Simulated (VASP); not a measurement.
A run of VASP 6.6.1:

POSCAR

```
BaO                                     
1.0
    3.9462098006      0.0000000000      0.0000000000
    0.0000000000      3.9462098006      0.0000000000
    0.0000000000      0.0000000000      5.6354869994
  Ba              O             
     2     2
Direct
     0.0000000000000000    0.0000000000000000    0.0000000000000000
     0.5000000000000000    0.5000000000000000    0.5000000000000000
     0.5000000000000000    0.5000000000000000    0.0000000000000000
     0.0000000000000000    0.0000000000000000    0.5000000000000000
```

INCAR.step1

```
PREC = Accurate
ENCUT = 520
EDIFF = 1E-5
ISMEAR = 0
SIGMA = 0.02
LREAL = False
LASPH = True
NELM = 60
ALGO = Normal
ISIF = 2
LWAVE = True
LCHARG = False
NBANDS = 24
GGA = PE
```

File INCAR.step2:

```
PREC = Accurate
ENCUT = 520
EDIFF = 1E-6
ISMEAR = 0
SIGMA = 0.02
LREAL = False
LASPH = True
NELM = 60
ALGO = Normal
ISIF = 2
LWAVE = False
LCHARG = False
GGA = PE
LHFCALC = True
AEXX = 0.25
PRECFOCK = Fast
HFRCUT = -1
NBANDS = 24
ISTART = 1
```

File KPOINTS:

```
Automatic mesh
0
Gamma
  5 5 3
```

File KPOINTS_OPT:

```
path GXMGZRAZ,XR,MA
10
line-mode
reciprocal
 0.0000000000  0.0000000000  0.0000000000  G
 0.0000000000  0.5000000000  0.0000000000  X

 0.0000000000  0.5000000000  0.0000000000  X
 0.5000000000  0.5000000000  0.0000000000  M

 0.5000000000  0.5000000000  0.0000000000  M
 0.0000000000  0.0000000000  0.0000000000  G

 0.0000000000  0.0000000000  0.0000000000  G
 0.0000000000  0.0000000000  0.5000000000  Z

 0.0000000000  0.0000000000  0.5000000000  Z
 0.0000000000  0.5000000000  0.5000000000  R

 0.0000000000  0.5000000000  0.5000000000  R
 0.5000000000  0.5000000000  0.5000000000  A

 0.5000000000  0.5000000000  0.5000000000  A
 0.0000000000  0.0000000000  0.5000000000  Z

 0.0000000000  0.5000000000  0.0000000000  X
 0.0000000000  0.5000000000  0.5000000000  R

 0.5000000000  0.5000000000  0.0000000000  M
 0.5000000000  0.5000000000  0.5000000000  A
```

Potentials or basis: VASP PAW PBE potentials, release 64 (Ba_sv, O).

Command:

```console
$ cat potpaw_PBE.64/Ba_sv/POTCAR potpaw_PBE.64/O/POTCAR > POTCAR
$ cp INCAR.step1 INCAR
$ mpirun -np 1 vasp_std > vasp.out
$ cp INCAR.step2 INCAR
$ mpirun -np 1 vasp_std > vasp.out
```

Hardware: 1 thread of Intel(R) Xeon(R) Platinum 8488C (Sapphire Rapids), with other jobs on the host.

Q: How long does it take, and how much memory?

A: Wall time 97 min on 1 thread of Intel(R) Xeon(R) Platinum 8488C (Sapphire Rapids) (shared host), peak memory 0.27 GiB. Counts: scf iterations 78, k points 12.
